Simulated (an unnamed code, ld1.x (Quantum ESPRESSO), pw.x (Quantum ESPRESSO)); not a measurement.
# Equation-of-state test of one PAW potential (copper (Cu))

| Quantity | Value |
| --- | --- |
| Element | copper (Cu) |
| Generator | ld1.x (Quantum ESPRESSO) 7.5 |
| Type | PAW |
| Functional | PBE |
| Relativity | scalar-relativistic |
| Frozen core | [Ar] |
| Valence charge | 11 |
| Reference configuration | 3d8 4s0 4p0 (charge +3) |
| Partial waves | 4s (bound, empty): rcut 2.08, rcutus 2.64 bohr; 4s channel at -2 Ry: rcut 2.08, rcutus 2.64 bohr; 4p (bound, empty): rcut 2.36, rcutus 3.12 bohr; 4p channel at -0.05 Ry: rcut 2.36, rcutus 3.12 bohr; 3d (bound): rcut 1.52, rcutus 2.08 bohr; 3d channel at -2.85 Ry: rcut 1.52, rcutus 2.08 bohr |
| Local potential | all-electron potential smoothed inside 2.22 bohr (lloc = -1) |
| Core correction | none |
| Augmentation charge | BESSEL, radius 1.74 bohr |

Atomic tests: configuration tests: test run stopped at test 1 of 7 (negative rho); lowest eigenvalue of the overlap operator: -0.02 (p channel); it is negative, so in a basis up to 400 Ry S is not positive definite.

Crystal test: bcc Cu in pw.x 7.5, no spin, 16³ k-points, Fermi–Dirac smearing 0.01 Ry, cutoffs 50/400 Ry. The lattice is a test structure that the element need not adopt, and mesh and smearing are coarse.

pw.x input:

```
&control
  calculation='scf', prefix='x', pseudo_dir='./', outdir='./tmp', tstress=.true., disk_io='none'
/
&system
  ibrav=0, nat=1, ntyp=1, ecutwfc=50, ecutrho=400, nbnd=13,
  occupations='smearing', smearing='fd', degauss=0.01
/
&electrons
  conv_thr=1e-09, mixing_beta=0.4, electron_maxstep=70
/
ATOMIC_SPECIES
Cu 1.0 Cu.UPF
CELL_PARAMETERS angstrom
  -1.44301036 1.44301036 1.44301036
  1.44301036 -1.44301036 1.44301036
  1.44301036 1.44301036 -1.44301036
ATOMIC_POSITIONS crystal
Cu 0.0000 0.0000 0.0000
K_POINTS automatic
16 16 16 0 0 0
```

```bash
pw.x < Cu.scf.in > Cu.scf.out
```

Problem. How does the run end?

Solution. Failed (cdiaghg: S matrix not positive definite). The atomic test gives a lowest overlap eigenvalue of -0.02 in the p channel. The largest radius (3.12 bohr) exceeds half the bond length (2.36 bohr), so the spheres overlap, which is one possible source of error among others. The ghost test of this file was not conclusive. Its overlap operator is not positive definite. Atomic configuration tests: test run stopped at test 1 of 7 (negative rho). The log shows:

```
Message from routine setup:
     using ibrav=0 with symmetry is DISCOURAGED, use correct ibrav instead
     lattice parameter (alat)  =       4.7231  a.u.
     unit-cell volume          =      81.1082 (a.u.)^3
     number of electrons       =        11.00
     number of Kohn-Sham states=           13
     kinetic-energy cutoff     =      50.0000  Ry
     charge density cutoff     =     400.0000  Ry
     scf convergence threshold =      1.0E-09
     Exchange-correlation= SLA  PW   PBX  PBC
     number of k points=   145  Fermi-Dirac smearing, width (Ry)=  0.0100
     iteration #  1     ecut=    50.00 Ry     beta= 0.40
     Error in routine cdiaghg (35):
     S matrix not positive definite
```
